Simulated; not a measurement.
**TlF: a single-point run**

Aim: a sound single-point run of TlF. The structure is shown as the input types it. The cell is built on a prototype (zincblende) and needn't be the phase found in nature.

Method: density functional or hybrid calculation with the settings of its input, plane waves (as first typed).

4 further runs of the same task are left out: 4 that didn't finish.

## 1. The starting structure

Symmetry: F-43m, No. 216, cubic system. The conventional cell has a = 6.026 Å, b = 6.026 Å, c = 6.026 Å, α = 90.00°, β = 90.00°, γ = 90.00°. Tl (site symmetry -43m) is surrounded by 4 F at 2.61 Å. F (site symmetry -43m) is surrounded by 4 Tl at 2.61 Å.

Structure file:

```cif
data_structure
_symmetry_space_group_name_H-M 'F-43m'
_symmetry_Int_Tables_number 216
_cell_length_a 6.0258
_cell_length_b 6.0258
_cell_length_c 6.0258
_cell_angle_alpha 90.000
_cell_angle_beta 90.000
_cell_angle_gamma 90.000
_cell_volume 218.80
loop_
_atom_site_label
_atom_site_type_symbol
_atom_site_symmetry_multiplicity
_atom_site_Wyckoff_symbol
_atom_site_fract_x
_atom_site_fract_y
_atom_site_fract_z
_atom_site_occupancy
Tl1 Tl 4 a 0.00000 0.00000 0.00000 1
F1 F 4 d 0.25000 0.25000 0.75000 1
```

## 2. Running it

File input.yaml:

```yaml
crystal:
  lattice:
    - [0.0, 3.012893239, 3.012893239]
    - [3.012893239, 0.0, 3.012893239]
    - [3.012893239, 3.012893239, 0.0]
  atoms:
    - { symbol: Tl, position: [0.0, 0.0, 0.0] }
    - { symbol: F, position: [0.25, 0.25, 0.25] }
kpoints:
  mp_grid: { grid: [6, 6, 6] }
hamiltonian:
  xc: r2scan
scf:
  occupations: { method: cold, width: 4 }
  n_extra_bands: 4
output:
  forces: true
  stress: true
  eigenvalues: true
```

Command:

```sh
> dft run input.yaml --threads 4 --pin off --max-ram 3686MiB --backend cpu --events-out ev --progress --plain --runs-dir out
```

**Question.** How will this run end, and is anything wrong with its input?

This run ends as converged. Convergence says nothing about whether the input makes sense.

In the input, scf.occupations.method is cold; scf.occupations.width is 4. The width is far wider than usual, so occupations near the Fermi level are blurred and the entropy term grows.

Run again and compare: delete scf.occupations.width (the default then holds) and set scf.occupations.method to fixed.

Cost: of two timed runs behind this (inputs of 2 atoms), the shorter took 3 s of wall time and the longer 3.2 s, on 4 threads (processor not recorded). Of these: r2SCAN single point, 3.2 s. The program was a development build.
